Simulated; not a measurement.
# Replacing Th in ThN

Level of theory: DFT, PBEsol, scalar-relativistic, spin polarisation where moments were expected; plane waves to 420 eV with PAW datasets, Gaussian smearing of 0.05 eV.

ThN was relaxed to zero pressure in the CrB-type structure, built from a prototype.

The structure is orthorhombic, space group Cmcm (No. 63). The conventional cell has a = 3.462 Å, b = 11.071 Å, c = 3.625 Å, α = 90.00°, β = 90.00°, γ = 90.00°. Th (site symmetry m2m) has 5 N at 2.51 to 2.52 Å as nearest neighbours. N (site symmetry m2m) is surrounded by 5 Th at 2.51 to 2.52 Å. Neighbours are those within 15 % of a site's shortest distance, so a longer bond may be listed from one end only.

Results for ThN: a (Å) 3.462, b (Å) 11.071, c (Å) 3.625, V (Å³/atom) 17.37, shortest unlike bond (Å) 2.51, gap (eV) metal, E_f (eV/atom) -1.26.

Question: All Th is replaced by La and the cell relaxed again in the same space group. What comes out?

Answer: LaN: a (Å) 3.555, b (Å) 11.437, c (Å) 3.691, V (Å³/atom) 18.76, shortest unlike bond (Å) 2.31, gap (eV) 0.17, E_f (eV/atom) -1.25.

The volume changes by +8.0 %, or +2.6 % in mean length, and the shortest unlike bond by -0.20 Å. The anions take 3 electrons per metal atom. La has exactly as many valence electrons and a gap opens; Th has 4, and the spare electrons fill part of the metal's band, so it is a metal.

Whether ThN and LaN form in this structure isn't claimed. Spin–orbit coupling is left out, which matters for the heaviest elements here. All functionals run on datasets generated with PBE. The gaps are differences of one-electron levels. Semilocal functionals put them too low, often by a third to a half, so a small gap or a slight overlap here can be a sizeable gap in the solid. E_f is the formation energy from the elements run alike, at 0 K, without zero-point energy or any correction for the binding of gas molecules; it is good to about 0.01 eV/atom as a calculation.

All runs used the PAW datasets of the set soft_2.

Cost: of two timed runs behind this (PBEsol single point; inputs of 4 atoms), the shorter needed 18 s of wall time and the longer 21 s, on 4 threads of Arm Neoverse V2 (where recorded). Launch command: `dft run input.yaml --threads 4 --pin off --max-ram 4096MiB --backend cpu --events-out ev --progress --plain --runs-dir out`. Some hosts were shared, and the program was a development build.
